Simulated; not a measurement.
# YAs (rocksalt start) from one functional to the next

The compound was started in one structure type and brought to zero pressure at each level (plane-wave PAW code unnamed, Gaussian smearing of 0.05 eV, scalar-relativistic unless SOC, spin–orbit coupling, is named).

Whether the compound forms in this structure isn't claimed.

The cell at PBEsol (neighbours within 15 % of each site's shortest distance, so a longer bond may be listed from one end only): It takes space group Fm-3m (No. 225, cubic). Conventional cell: a = 5.748 Å, b = 5.748 Å, c = 5.748 Å, α = 90.00°, β = 90.00°, γ = 90.00°. Y (site symmetry m-3m) is surrounded by 6 As at 2.87 Å. As (site symmetry m-3m) is surrounded by 6 Y at 2.87 Å.

| level | cutoff (eV) | k-mesh | final group | a (Å) | V (Å³/atom) | gap (eV) | B0 (GPa) | E_f (eV/atom) |
| --- | --- | --- | --- | --- | --- | --- | --- | --- |
| PBEsol | 420 | 10×10×10 | Fm-3m | 5.748 | 23.74 | semimetal (overlap 1.1) | 82 | -1.59 |
| PBE | 420 | 10×10×10 | Fm-3m | 5.826 | 24.72 | semimetal (overlap 0.9) | 76 | -1.57 |

Volumes against PBE: PBEsol −4.0 %. PBEsol < PBE is the usual order of volumes: a stronger gradient correction lowers the energy of inhomogeneous, expanded densities and so lengthens the bonds (here 1.4 % in length from PBEsol to PBE, a third of the change in volume). Of these two, the larger cell is the softer: stretching the PBEsol crystal to the PBE volume along its own (Murnaghan) curve would take its modulus to B0 (V0/V)^B0′ = 82 × (23.74/24.72)^4.5 = 68 GPa, against 76 GPa found, so volume alone would soften it more than is found. The functionals agree on the formation energy within the error of about 0.01 to 0.02 eV/atom.

All functionals run on datasets generated with PBE. Semimetal marks a closed-shell electron count whose filled and empty bands touch or overlap (in eV, over the k-mesh); semilocal functionals overstate such overlaps, so the smaller ones may in fact be gaps. E_f is the formation energy from the elements run alike, at 0 K, without zero-point energy or dispersion between the molecules, chains or layers of the solid elements; it is good to about 0.01 eV/atom as a calculation.

All runs used the PAW datasets of the set soft_2.

Wall-clock times with 2 atoms in the input, where recorded: PBE single point (8 runs), 1 to 7.9 s each on 2 threads of Arm Neoverse V2; PBEsol single point (5 runs), 1.1 to 2.8 s each on 4 threads (processor not recorded). Launch command of the longest: `dft run input.yaml --threads 2 --pin off --max-ram 2662MiB --backend cpu --events-out ev --progress --plain --runs-dir out`. Each time covers all that its run computed. Some hosts were shared with other jobs. The program was a development build.
